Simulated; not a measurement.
Two states of GdBi$_{2}$ClO$_{4}$

```
Cl Bi O Gd
1.0
     3.92064    0.00000    0.00000
     0.00000    3.92064    0.00000
     0.00000    0.00000    9.07029
Cl Bi O Gd
1 2 4 1
Direct
  0.00000 0.00000 0.50000
  0.50000 0.50000 0.71970
  0.50000 0.50000 0.28030
  0.50000 0.00000 0.84900
  0.00000 0.50000 0.84900
  0.50000 0.00000 0.15100
  0.00000 0.50000 0.15100
  0.00000 0.00000 0.00000
```

Method: r2SCAN; PAW, plane waves to 500 eV, 6×6×3 Γ-centred mesh, methfessel-paxton occupations (width 0.0124 eV), atoms fixed. The cell carries a charge of +2 e on a uniform background.

State A: O4 down, O5 down, O6 down, O7 down, Gd8 up (collinear spin). State B: no moments (no spin polarisation).

**Question.** Which state is lower, and how do they differ?

**Answer.** State A is lower by 1015.8 meV an atom at zero smearing.

```
state  free energy (meV/atom)  largest moment in a small sphere (μB)  net moment (μB/cell)  gap on mesh (eV)  pressure (GPa)  largest force (eV/Å)
    A                     0.0                                   6.79                  5.07             metal             n/a                  0.58
    B                  1015.8                                   0.00                  0.00             metal             n/a                  0.70
```

Origin: a known structure type with other elements, at an estimated volume, so it need not be a known compound. Caveats: semilocal functionals often miss the gap of such magnets; charged cell with a uniform background; f shells without a U or exact exchange are poorly placed; open f shell without moments; odd electron count without spin polarisation, so a magnetic state may lie lower.

Timing: of two timed runs behind this (inputs of 8 atoms), the shorter needed 4.6 min of wall time and the longer 7 min, on one thread (processor not recorded). The program was a development build.
